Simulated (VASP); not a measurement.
Input of a VASP 6.6.1 run:

Contents of POSCAR:

```
H
1.0
   10.0000000000      0.0000000000      0.0000000000
    0.0000000000     10.0000000000      0.0000000000
    0.0000000000      0.0000000000     10.0000000000
H
2
Direct
    0.5000000000      0.5000000000      0.4675000000
    0.5000000000      0.5000000000      0.5325000000
```

INCAR.step1

```
SYSTEM = H
  PREC = Accurate
  ENCUT = 450
  EDIFF = 1E-5
  ISMEAR = 0
  SIGMA = 0.02
  LREAL = .FALSE.
  LASPH = .TRUE.
  NELM = 80
  ALGO = Normal
  ISIF = 2
  LWAVE = .TRUE.
  LCHARG = .FALSE.
  NBANDS = 8
  GGA = PE
```

The input INCAR.step2:

```
SYSTEM = H
  PREC = Accurate
  ENCUT = 450
  EDIFF = 1E-6
  ISMEAR = 0
  SIGMA = 0.02
  LREAL = .FALSE.
  LASPH = .TRUE.
  NELM = 80
  ALGO = Normal
  ISIF = 2
  LWAVE = .FALSE.
  LCHARG = .FALSE.
  GGA = PE
  LHFCALC = .TRUE.
  HFSCREEN = 0.2
  PRECFOCK = Fast
  NBANDS = 8
  ISTART = 1
```

File KPOINTS:

```
Automatic mesh
0
G
  1 1 1
  0 0 0
```

Potentials or basis: VASP PAW PBE potentials, release 64 (H).

Run with:

```console
$ cat potpaw_PBE.64/H/POTCAR > POTCAR
$ cp INCAR.step1 INCAR
$ mpirun -np 1 vasp_std > vasp.out
$ cp INCAR.step2 INCAR
$ mpirun -np 1 vasp_std > vasp.out
```

Estimate the gap between the frontier levels.

11.95 eV.

Estimate the largest force.

4.695 eV/Å.

Forces in eV/Å, atoms in the order of the input:
```
H    0.000  0.000 -4.695
H    0.000  0.000  4.695
```

Caveat: the PAW data sets were made with another functional, which shifts forces and pressure a little.

Run time: the HSE06 single point behind this (2 atoms in its input) took 65 s of wall time on one MPI rank of AMD EPYC 9R45 (Zen 5). The host was shared with other jobs.
